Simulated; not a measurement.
**Kick test of a cell of Si4Ni3Pt**

The cell was found from a structure generator's guess, not taken from experiment.

Level of theory: DFT PBE, scalar-relativistic, plane waves, PAW. Cutoff 420 eV; k points 12×6×8 on the computed 8-atom cell (Γ-centred); Gaussian smearing, width 0.10 eV; no spin polarisation.

The cell below (8 atoms, space group Pmm2 (No. 25)) is relaxed within its symmetry.

```
Si Ni Pt
1.0
     3.36028    0.00000    0.00000
     0.00000    6.18863    0.00000
     0.00000    0.00000    4.81944
Si Ni Pt
4 3 1
Cartesian
  1.6801 1.4458 0.7414
  1.6801 4.7428 0.7414
  0.0000 0.0000 4.0564
  0.0000 3.0943 4.0319
  1.6801 1.4711 3.2138
  1.6801 4.7176 3.2138
  0.0000 0.0000 1.6397
  0.0000 3.0943 1.6393
```

For the test it was strained at random (σ = 1.5 % a component), the atoms were moved at random (σ = 0.10 Å), and all was relaxed again on a coarse 6×4×4 mesh (in the run’s order of axes) with 0.20 eV smearing, with no symmetry imposed.

Spin–orbit coupling, which can matter for Pt, is left out. Trial moments died out on the coarse mesh, so the last step has no spin; another magnetic start might hold.

**Question.** Does it come back?

**Answer.** It returns, within 1 meV/atom of the unmoved cell on that mesh and with the same symmetry when read at 0.1 Å. No instability shows in this cell; modes of other wave vectors, which need another repeat, aren't tested.

Wall-clock times with 8 atoms in the input, where recorded: PBE single point (2 runs), 5.4 to 29 s each; PBE cell relaxation (2 runs), 68 s to 2.8 min each. They ran on 4 threads of Arm Neoverse V1. The times give a sense of scale, and aren't a controlled comparison. The hosts were shared, so the times are rough. The program was a development build.
